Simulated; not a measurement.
A relaxed cell of Zn₃CdS₄ is given with its symmetry left out. The cell was found from a structure generator's guess, not taken from experiment.

The calculation used an electronic-structure code, DFT PBE, scalar-relativistic, plane waves, PAW. Cutoff 420 eV, Γ-centred mesh, Gaussian smearing, no spin polarisation.

```yaml
crystal:
  lattice:
    - [-2.78417, 2.78417, 5.54408]
    - [2.78417, -2.78417, 5.54408]
    - [2.78417, 2.78417, -5.54408]
  atoms:
    - { symbol: Zn, position: [0.75000, 0.25000, 0.50000] }
    - { symbol: Zn, position: [0.50000, 0.50000, 0.00000] }
    - { symbol: Zn, position: [0.25000, 0.75000, 0.50000] }
    - { symbol: Cd, position: [0.00000, 0.00000, 0.00000] }
    - { symbol: S, position: [0.86671, 0.39593, 0.00000] }
    - { symbol: S, position: [0.60408, 0.60408, 0.47079] }
    - { symbol: S, position: [0.39593, 0.86671, 0.00000] }
    - { symbol: S, position: [0.13329, 0.13329, 0.52921] }
```

Energies over the elements count from the elements' standard structures at the same level, with no fitted energy shifts.

Question: What space group does it have?

Answer: I-42m (No. 121), with Zn and Cd ordered on zinc blende sites. Conventional cell: a = 5.568 Å, c = 11.088 Å. Around Zn on a site of symmetry -4 lie 4 S at 2.37 Å; around Zn on a site of symmetry -42m lie 4 S at 2.36 Å; Cd has 4 S at 2.54 Å; around S lie 3 Zn at 2.36–2.37 Å and 1 Cd at 2.54 Å.

Question: How far does it lie from the elements in energy?

Answer: −0.772 eV/atom. It lies below the elements, which doesn't yet make it stable against other compounds or structures.

Question: Is it a metal?

Answer: No, the gap on the 8×8×8 mesh is 1.68 eV.

The last run used an 8×8×8 mesh for its 8-atom cell and Gaussian smearing of 0.02 eV. Kohn–Sham gaps at this level usually fall short of measured ones. The reference form of S is held partly by dispersion forces, which this level lacks. A later test with randomly moved atoms came back to the same energy, though modes that don't fit the test's cell weren't probed.

Wall times with 8 atoms in the input, where recorded: PBE single point, 2 s; PBE cell relaxation, 19 s. They ran on 4 threads of Intel Xeon Platinum 8375C (Ice Lake). Launch command: `dft run input.yaml --threads 4 --pin off --max-ram 8192MiB --backend cpu --events-out ev --progress --plain --runs-dir out`. The times give a sense of scale, and aren't a controlled comparison. The hosts were shared, so the times are rough. The program was a development build.
